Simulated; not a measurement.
**ZnF2: a single-point run**

Aim: a sound single-point run of ZnF2. The structure is shown as the input types it. The cell is built on a prototype (fluorite) and needn't be the phase found in nature.

Method: density functional or hybrid calculation with the settings of its input, plane waves (as first typed).

1 further run of the same task is left out (it didn't finish).

## (1) The structure to begin with

Symmetry: Fm-3m, No. 225, cubic system. The conventional cell has a = 4.985 Å, b = 4.985 Å, c = 4.985 Å, α = 90.00°, β = 90.00°, γ = 90.00°. Around Zn (site symmetry m-3m) lie 8 F at 2.16 Å. Around F (site symmetry -43m) lie 4 Zn at 2.16 Å.

Structure file:

```cif
data_structure
_symmetry_space_group_name_H-M 'Fm-3m'
_symmetry_Int_Tables_number 225
_cell_length_a 4.9853
_cell_length_b 4.9853
_cell_length_c 4.9853
_cell_angle_alpha 90.000
_cell_angle_beta 90.000
_cell_angle_gamma 90.000
_cell_volume 123.90
loop_
_atom_site_label
_atom_site_type_symbol
_atom_site_symmetry_multiplicity
_atom_site_Wyckoff_symbol
_atom_site_fract_x
_atom_site_fract_y
_atom_site_fract_z
_atom_site_occupancy
Zn1 Zn 4 a 0.00000 0.00000 0.00000 1
F1 F 8 c 0.25000 0.75000 0.75000 1
```

## (2) Running it

input.yaml

```yaml
crystal:
  lattice:
    - [0.0, 2.4926535285, 2.4926535285]
    - [2.4926535285, 0.0, 2.4926535285]
    - [2.4926535285, 2.4926535285, 0.0]
  atoms:
    - { symbol: Zn, position: [0.0, 0.0, 0.0] }
    - { symbol: F, position: [0.25, 0.25, 0.25] }
    - { symbol: F, position: [0.75, 0.75, 0.75] }
kpoints:
  mp_grid: { grid: [6, 6, 6] }
hamiltonian:
  xc: pbesol
scf:
  occupations: { method: fixed }
  n_extra_bands: 4
  convergence: { dr2_threshold: 0.01 }
  max_iter: 83
output:
  forces: true
  stress: true
  eigenvalues: true
```

Started as:

```
$ dft run input.yaml --threads 4 --pin off --max-ram 3686MiB --backend cpu --events-out ev --progress --plain --runs-dir out
```

Q: Will this input give a usable result? If not, why, and what should change?

This run ends as converged, with warnings (force scf threshold loose, stress scf threshold loose). Its log warns: «scf.convergence.dr2_threshold = 1e-2 eV is looser than this run's default, which is 1e-7 eV or tighter. The error in the forces grows as the threshold's square root ...»

The threshold asked is loose, but the program put off the close and ended at dr2 = 7.5e-9, so little accuracy was lost here.

Run again and compare: delete scf.convergence.dr2_threshold (the default then holds).

Time and hardware: of two timed runs behind this (inputs of 3 atoms), the shorter needed 0.63 s of wall time and the longer 0.67 s, on 4 threads of Arm Neoverse N1. Among them: PBEsol single point, 0.63 s. The hosts were shared, and the program was a development build.
